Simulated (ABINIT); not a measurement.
**TiAs: single point with PBE**

The system is TiAs.

```
Ti As
1.0
     0.00000    2.88157    2.88157
     2.88157    0.00000    2.88157
     2.88157    2.88157    0.00000
Ti As
1 1
Direct
  0.99738 0.00468 0.99948
  0.75644 0.75369 0.73124
```

The cell was built by a generator and needn't be a form met in nature.

The cell isn't the ideal one: atoms moved at random, drawn with an rms of 0.05 Å.

```json
{
  "Program": "ABINIT 10.8.3 (patched build)",
  "Task": "single point",
  "Functional": "PBE",
  "Potentials or basis": "JTH PAW PBE v2.0",
  "Cutoff": "408 eV",
  "k mesh": "8 × 8 × 8",
  "Occupations": "fermi-dirac, width 0.05 eV",
  "Spin": "no spin polarisation"
}
```

```
Pressure                                              : 0.3 GPa
Largest force                                         : 0.575 eV/Å
Band gap on the k mesh                                : none (metal or under the smearing width)
Valence electrons inside the program's atomic spheres : Ti 10.11; As 12.78
```

Forces on the atoms (eV/Å):
```
Ti  -0.467 -0.248  0.226
As   0.467  0.248 -0.226
```

Stress tensor (GPa, compression positive):
```
 0.24  0.96 -1.07
 0.96  0.36 -2.10
-1.07 -2.10  0.36
```

Levels at points of the mesh, in eV from the Fermi level:
```tsv
k point	band 10	band 11	band 12	band 13	band 14	band 15	band 16	band 17
(0.00, 0.00, 0.00)	-11.49	-2.59	-2.50	-2.46	0.39	0.40	2.82	4.38
(0.50, 0.00, 0.00)	-10.58	-4.12	-2.32	-2.28	0.55	0.63	0.76	2.80
(0.00, 0.50, 0.00)	-10.57	-4.13	-2.27	-2.22	0.54	0.63	0.70	2.70
(0.50, 0.50, 0.00)	-10.26	-4.18	-1.88	-1.80	-0.57	0.84	0.88	1.17
(0.00, 0.00, 0.50)	-10.55	-4.13	-2.16	-2.14	0.55	0.59	0.59	2.59
(0.50, 0.00, 0.50)	-10.26	-4.18	-1.88	-1.80	-0.57	0.84	0.88	1.17
(0.00, 0.50, 0.50)	-10.27	-4.18	-1.91	-1.76	-0.57	0.84	0.88	1.14
(0.50, 0.50, 0.50)	-10.58	-4.12	-2.32	-2.29	0.56	0.63	0.77	2.81
```

Wall time 3.8 min on 1 thread of Arm Neoverse V1 (shared host), peak memory 0.22 GiB.
